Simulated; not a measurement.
# BaThO3 (perovskite): how the settings move a single-point run

How sensitive is a single-point run of BaThO3 (perovskite) to its settings? A reference run comes first, then three runs with altered input.

Method: reference: DFT PBE, scalar-relativistic, plane waves, PAW.

## 1. The structure to begin with

It takes space group Pm-3m (No. 221, cubic). The conventional cell has a = 4.480 Å, b = 4.480 Å, c = 4.480 Å, α = 90.00°, β = 90.00°, γ = 90.00°. Ba (site symmetry m-3m) has 12 O at 3.17 Å as nearest neighbours. Th (site symmetry m-3m) is surrounded by 6 O at 2.24 Å. Around O (site symmetry 4/mmm) lie 2 Th at 2.24 Å and 4 Ba at 3.17 Å.

Coordinates:

```cif
data_structure
_symmetry_space_group_name_H-M 'P 1'
_symmetry_Int_Tables_number 1
_cell_length_a 4.4800
_cell_length_b 4.4800
_cell_length_c 4.4800
_cell_angle_alpha 90.000
_cell_angle_beta 90.000
_cell_angle_gamma 90.000
_cell_volume 89.92
loop_
_atom_site_label
_atom_site_type_symbol
_atom_site_fract_x
_atom_site_fract_y
_atom_site_fract_z
_atom_site_occupancy
Ba1 Ba 0.00000 0.00000 0.00000 1
Th1 Th 0.50000 0.50000 0.50000 1
O1 O 0.00000 0.50000 0.50000 1
O2 O 0.50000 0.50000 0.00000 1
O3 O 0.50000 0.00000 0.50000 1
```

## 2. Reference

Input file input.yaml:

```yaml
crystal:
  lattice:
    - [4.4800017937, 0.0, 0.0]
    - [0.0, 4.4800017937, 0.0]
    - [0.0, 0.0, 4.4800017937]
  atoms:
    - { symbol: Ba, position: [0.0, 0.0, 0.0] }
    - { symbol: Th, position: [0.5, 0.5, 0.5] }
    - { symbol: O, position: [0.0, 0.5, 0.5] }
    - { symbol: O, position: [0.5, 0.5, 0.0] }
    - { symbol: O, position: [0.5, 0.0, 0.5] }
basis:
  ecutwfc: 420
  ecutrho_ratio: 4
kpoints:
  mp_grid: { grid: [6, 6, 6] }
hamiltonian:
  xc: pbe
scf:
  occupations: { method: gaussian, width: 0.05 }
output:
  forces: true
  stress: true
  eigenvalues: true
```

Started as:

```console
$ dft run input.yaml --threads 8 --pin off --max-ram 12288MiB --backend cpu --events-out ev --progress --plain --runs-dir out
```

The main lines of its log:

```text
[...]
Basis set: ecut = 420 eV, 1791 PW (Γ), exchange–correlation on 60×60×60 points (8 copies of the dense FFT grid, shifted against one another)
[...]
k-points: 20 of 216
[...]
SCF iter   1: F=—  HF=-20894.215944 eV  |F-HF|=—  |Δ(HF+E_count)|=         —  Δρ=1.71e-3  dr2=7.73e-4  ethr=1.77e-3  ⟨swp⟩=7.0  Hψ=2767  notcnv=0
preconditioner: auto → Resta (q_TF=auto, 2.384 Å⁻¹)  ε∞=4.3  [insulator: Δε(μ)=2.947 eV  Ē_g=12.992 eV  σ=0.050 eV  W_gap=1.00  n_scr=18 (ndim 8)  ℏωp=23.5 eV  f_vac=0.001  D(μ)=0.00/eV (n_scr^D=0)  ε∞_Penn≈4.3]
SCF iter   2: F=—  HF=-20894.217301 eV  |F-HF|=—  |Δ(HF+E_count)|=   1.36e-3  Δρ=1.06e-3  dr2=8.53e-4  ethr=1.93e-6  ⟨swp⟩=2.3  Hψ=1092  notcnv=0
[...]
SCF iter   7: F=—  HF=-20894.217799 eV  |F-HF|=—  |Δ(HF+E_count)|=   1.26e-7  Δρ=1.24e-5  dr2=1.93e-7  ethr=4.27e-9  ⟨swp⟩=2.2  Hψ=723  notcnv=0  defer=3
SCF iter   8: F=-20894.217799 eV  HF=-20894.217799 eV  |F-HF|=3.53e-8  |Δ(HF+E_count)|=   3.89e-8  Δρ=5.73e-6  dr2=4.08e-8  ethr=2.50e-10  ⟨swp⟩=9.1  Hψ=2409  notcnv=0
[...]
SCF converged after 8 iterations
Free energy (F): -20894.217799 eV
[...]
E sigma→0 (E₀):  -20894.217799 eV
Fermi energy:    11.817885 eV
[...]
  P = ⅓ Tr σ = 9.6882 GPa (96.882 kbar)
[...]
```

Run time: 0.68 s. Hardware: 8 threads of Arm Neoverse V1, shared host; peak memory 0.49 GiB.

## 3. Changing settings: occupations.width 0.1

Changes to input.yaml since step 2:

```diff
@@ -19,3 +19,3 @@
 scf:
-  occupations: { method: gaussian, width: 0.05 }
+  occupations: { method: gaussian, width: 0.1 }
 output:
@@ -23,2 +23,5 @@
   stress: true
-  eigenvalues: true
+  write_density: true
+  write_potential: true
+  elf: true
+  volumetric_format: npy
```

Started as:

```console
$ dft run input.yaml --threads 8 --pin off --max-ram 12288MiB --backend cpu --events-out ev --progress --plain --runs-dir out
```

The log of the run, shortened:

```text
Warning: RAYON_NUM_THREADS=8 ignored (pool sized by the plan → 8); use --threads N
[...]
Pseudopotentials: kind: paw
Pseudopotential: Ba, paw, valence charge 10, recommended cutoff 420 eV (normal), Ba.paw
Pseudopotential: Th, paw, valence charge 12, recommended cutoff 420 eV (normal), Th.paw
Pseudopotential: O, paw, valence charge 6, recommended cutoff 420 eV (normal), O.paw
Functional definition: PBE
[...]
Crystal: 5 atoms, lattice volume = 89.916 Å³
Basis set: ecut = 420 eV, 1791 PW (Γ), exchange–correlation on 60×60×60 points (8 copies of the dense FFT grid, shifted against one another)
Bands: 25, of which v1, the nominal top of the filled ones, is band 20 counted from 1 (19 counted from 0)
Symmetry: 48 space group operations
Space group: Pm-3m (ITA 221), of the structure as read, at distance tolerance 4.5e-5 Å
k-points: 20 of 216
[...]
SCF iter   1: F=—  HF=-20894.215938 eV  |F-HF|=—  |Δ(HF+E_count)|=         —  Δρ=1.71e-3  dr2=7.73e-4  ethr=1.77e-3  ⟨swp⟩=6.9  Hψ=2711  notcnv=0
[...]
SCF iter   8: F=-20894.217799 eV  HF=-20894.217799 eV  |F-HF|=3.72e-8  |Δ(HF+E_count)|=   4.06e-8  Δρ=5.88e-6  dr2=4.30e-8  ethr=2.50e-10  ⟨swp⟩=13.4  Hψ=3925  notcnv=0
[...]
SCF converged after 8 iterations
Free energy (F): -20894.217799 eV
[...]
E sigma→0 (E₀):  -20894.217799 eV
Fermi energy:    11.818393 eV
[...]
--- Forces (eV/Å), atoms counted from 1 ---
  atom   1  Ba    -0.00000000    -0.00000000    -0.00000000
  atom   2  Th     0.00000000     0.00000000     0.00000000
  atom   3  O      0.00000000     0.00000000     0.00000000
  atom   4  O     -0.00000000    -0.00000000    -0.00000000
  atom   5  O      0.00000000    -0.00000000     0.00000000
[...]
--- Stress (GPa, compression-positive) ---
        9.688170       0.000000      -0.000000
       -0.000000       9.688170       0.000000
        0.000000       0.000000       9.688170
  P = ⅓ Tr σ = 9.6882 GPa (96.882 kbar)
--- Band table (eV; the first three rows and the last of 20) ---
  k-point 0: bands = ["-25.7583", "-16.9241", "-6.5421", "-6.5421", "-6.2850", "-4.8042", "-4.8042", "-4.8042", "-1.9556", "-1.9556", "-1.9556", "8.1299", "8.1299", "8.1299", "8.2010", "8.2010", "8.2010", "10.3201", "10.3201", "10.3201", "13.3154", "13.3154", "13.5415", "13.8145", "13.8145"]
[...]
```

Run time: 0.85 s. Hardware: 8 threads of Arm Neoverse V1, shared host; peak memory 0.49 GiB.

The changed input (smearing) leaves the energy the same to the digits printed.

## 4. Changed: n_extra_bands 8

Changes to input.yaml since step 2:

```diff
@@ -20,2 +20,3 @@
   occupations: { method: gaussian, width: 0.05 }
+  n_extra_bands: 8
 output:
@@ -23,2 +24 @@
   stress: true
-  eigenvalues: true
```

Started as:

```console
$ dft run input.yaml --threads 8 --pin off --max-ram 12288MiB --backend cpu --events-out ev --progress --plain --runs-dir out
```

The log of the run, shortened:

```text
Warning: RAYON_NUM_THREADS=8 ignored (pool sized by the plan → 8); use --threads N
scf.n_extra_bands = 8 over 20 filled bands (N_el = 40.0): the run solves 28 bands
[...]
Pseudopotentials: kind: paw
Pseudopotential: Ba, paw, valence charge 10, recommended cutoff 420 eV (normal), Ba.paw
Pseudopotential: Th, paw, valence charge 12, recommended cutoff 420 eV (normal), Th.paw
Pseudopotential: O, paw, valence charge 6, recommended cutoff 420 eV (normal), O.paw
Functional definition: PBE
[...]
Crystal: 5 atoms, lattice volume = 89.916 Å³
Basis set: ecut = 420 eV, 1791 PW (Γ), exchange–correlation on 60×60×60 points (8 copies of the dense FFT grid, shifted against one another)
Bands: 28, of which v1, the nominal top of the filled ones, is band 20 counted from 1 (19 counted from 0)
Symmetry: 48 space group operations
Space group: Pm-3m (ITA 221), of the structure as read, at distance tolerance 4.5e-5 Å
k-points: 20 of 216
[...]
SCF iter   1: F=—  HF=-20894.215771 eV  |F-HF|=—  |Δ(HF+E_count)|=         —  Δρ=1.69e-3  dr2=6.61e-4  ethr=1.77e-3  ⟨swp⟩=7.8  Hψ=3214  notcnv=0
[...]
SCF iter   7: F=-20894.217799 eV  HF=-20894.217799 eV  |F-HF|=2.22e-9  |Δ(HF+E_count)|=   7.43e-8  Δρ=1.22e-6  dr2=1.33e-9  ethr=2.50e-10  ⟨swp⟩=4.7  Hψ=1879  notcnv=0
[...]
SCF converged after 7 iterations
Free energy (F): -20894.217799 eV
[...]
E sigma→0 (E₀):  -20894.217799 eV
Fermi energy:    11.817825 eV
[...]
--- Forces (eV/Å), atoms counted from 1 ---
  atom   1  Ba    -0.00000000    -0.00000000    -0.00000000
  atom   2  Th    -0.00000000    -0.00000000    -0.00000000
  atom   3  O      0.00000000     0.00000000     0.00000000
  atom   4  O      0.00000000     0.00000000    -0.00000000
  atom   5  O      0.00000000    -0.00000000    -0.00000000
[...]
--- Stress (GPa, compression-positive) ---
        9.687740       0.000000      -0.000000
        0.000000       9.687740       0.000000
        0.000000       0.000000       9.687740
  P = ⅓ Tr σ = 9.6877 GPa (96.877 kbar)
```

It took 0.65 s on 8 threads of Arm Neoverse V1, shared host; peak memory 0.49 GiB.

The changed band count doesn't alter the result here (within 0.5 meV/atom). Cost: 7 SCF cycles against 8.

## 5. Variant: ecutwfc 300 eV, mp_grid.grid [5, 5, 5]

Changes to input.yaml since step 2:

```diff
@@ -12,6 +12,6 @@
 basis:
-  ecutwfc: 420
+  ecutwfc: "300 eV"
   ecutrho_ratio: 4
 kpoints:
-  mp_grid: { grid: [6, 6, 6] }
+  mp_grid: { grid: [5, 5, 5] }
 hamiltonian:
@@ -23,2 +23 @@
   stress: true
-  eigenvalues: true
```

Started as:

```console
$ dft run input.yaml --threads 8 --pin off --max-ram 12288MiB --backend cpu --events-out ev --progress --plain --runs-dir out
```

The log of the run, shortened:

```text
Warning: basis.ecutwfc = 300 eV is below the records' recommended 420 eV, and the density's cutoff is lower with it unless basis.ecutrho_ratio is high enough to keep the records' density cutoff: compare with a run at a higher cutoff
Warning: basis.ecutrho_ratio = 4 (ecutrho = 1200 eV) is below the records' recommended 1680 eV
Warning: RAYON_NUM_THREADS=8 ignored (pool sized by the plan → 8); use --threads N
[...]
Pseudopotentials: kind: paw
Pseudopotential: Ba, paw, valence charge 10, recommended cutoff 420 eV (normal), Ba.paw
Pseudopotential: Th, paw, valence charge 12, recommended cutoff 420 eV (normal), Th.paw
Pseudopotential: O, paw, valence charge 6, recommended cutoff 420 eV (normal), O.paw
Functional definition: PBE
[...]
Crystal: 5 atoms, lattice volume = 89.916 Å³
Basis set: ecut = 300 eV, 1045 PW (Γ), exchange–correlation on 54×54×54 points (8 copies of the dense FFT grid, shifted against one another)
Bands: 25, of which v1, the nominal top of the filled ones, is band 20 counted from 1 (19 counted from 0)
Symmetry: 48 space group operations
Space group: Pm-3m (ITA 221), of the structure as read, at distance tolerance 4.5e-5 Å
k-points: 10 of 125
[...]
SCF iter   1: F=—  HF=-20892.793117 eV  |F-HF|=—  |Δ(HF+E_count)|=         —  Δρ=1.65e-2  dr2=7.55e-2  ethr=1.77e-3  ⟨swp⟩=6.7  Hψ=1348  notcnv=0
[...]
SCF iter   7: F=-20892.793427 eV  HF=-20892.793427 eV  |F-HF|=1.04e-9  |Δ(HF+E_count)|=   7.58e-8  Δρ=3.38e-6  dr2=1.21e-8  ethr=2.50e-10  ⟨swp⟩=4.0  Hψ=820  notcnv=0
[...]
SCF converged after 7 iterations
Free energy (F): -20892.793427 eV
[...]
E sigma→0 (E₀):  -20892.793427 eV
Fermi energy:    11.827975 eV
[...]
--- Forces (eV/Å), atoms counted from 1 ---
  atom   1  Ba    -0.00000000     0.00000000     0.00000000
  atom   2  Th     0.00000000    -0.00000000    -0.00000000
  atom   3  O      0.00000000     0.00000000     0.00000000
  atom   4  O      0.00000000     0.00000000     0.00000000
  atom   5  O     -0.00000000    -0.00000000     0.00000000
[...]
--- Stress (GPa, compression-positive) ---
        9.597792      -0.000000       0.000000
        0.000000       9.597792       0.000000
        0.000000       0.000000       9.597792
  P = ⅓ Tr σ = 9.5978 GPa (95.978 kbar)
```

Run time: 0.41 s. Hardware: 8 threads of Arm Neoverse V1, shared host; peak memory 0.39 GiB.

Changing the cutoff and k-point mesh moves the energy by +284.9 meV/atom. More than one kind of setting changed, and this run alone doesn't tell their shares apart. The log warns that the cutoff is under what these potentials recommend, so the shift holds truncation error. The variant is not converged in its settings.

## 6. All runs together

| run | ending | energy change | pressure (GPa) | gap (eV) | force (eV/Å) | cycles | time |
| --- | --- | --- | --- | --- | --- | --- | --- |
| reference | converged | 0 | 9.7 | 3.00 | 0.00 | 8 | 0.68 s |
| 1: occupations.width 0.1 | converged | 0.0 meV/atom (σ→0) | 9.7 | 3.00 | 0.00 | 8 | 0.85 s |
| 2: n_extra_bands 8 | converged | 0.0 meV/atom | 9.7 | 3.00 | 0.00 | 7 | 0.65 s |
| 3: ecutwfc 300 eV, mp_grid.grid [5, 5, 5] | converged | +284.9 meV/atom | 9.6 | 2.99 | 0.00 | 7 | 0.41 s |

Times don't compare one to one where runs were asked for different outputs or read a saved state (see the inputs); cycles may leave out searches for a lower state.

Residual by cycle in the longest SCF loop of each run; runs are numbered as in the table. The quantity is the density residual dr2, in eV.

| cycle | reference | run 1 | run 2 | run 3 |
| --- | --- | --- | --- | --- |
| 1 | 7.7e-4 | 7.7e-4 | 6.6e-4 | 0.0755 |
| 2 | 8.5e-4 | 8.5e-4 | 0.00114 | 0.0156 |
| 3 | 3.3e-4 | 3.3e-4 | 1.8e-4 | 0.00182 |
| 4 | 7.3e-5 | 7.4e-5 | 7.5e-5 | 8.5e-5 |
| 5 | 1.4e-5 | 1.4e-5 | 1.7e-6 | 1.6e-6 |
| 6 | 1.7e-6 | 1.8e-6 | 2.0e-7 | 1.7e-7 |
| 7 | 1.9e-7 | 2.0e-7 | 1.3e-9 | 1.2e-8 |
| 8 | 4.1e-8 | 4.3e-8 | - | - |

What this shows: Run 3 ran under the cutoff that the potentials recommend, as the log warns, so basis error is mixed into its values. The gap of the reference lacks spin-orbit coupling, though the cell holds Ba and Th.

These are semilocal Kohn-Sham gaps, which aren't the measured quantity. Such gaps usually fall short of the measured ones.
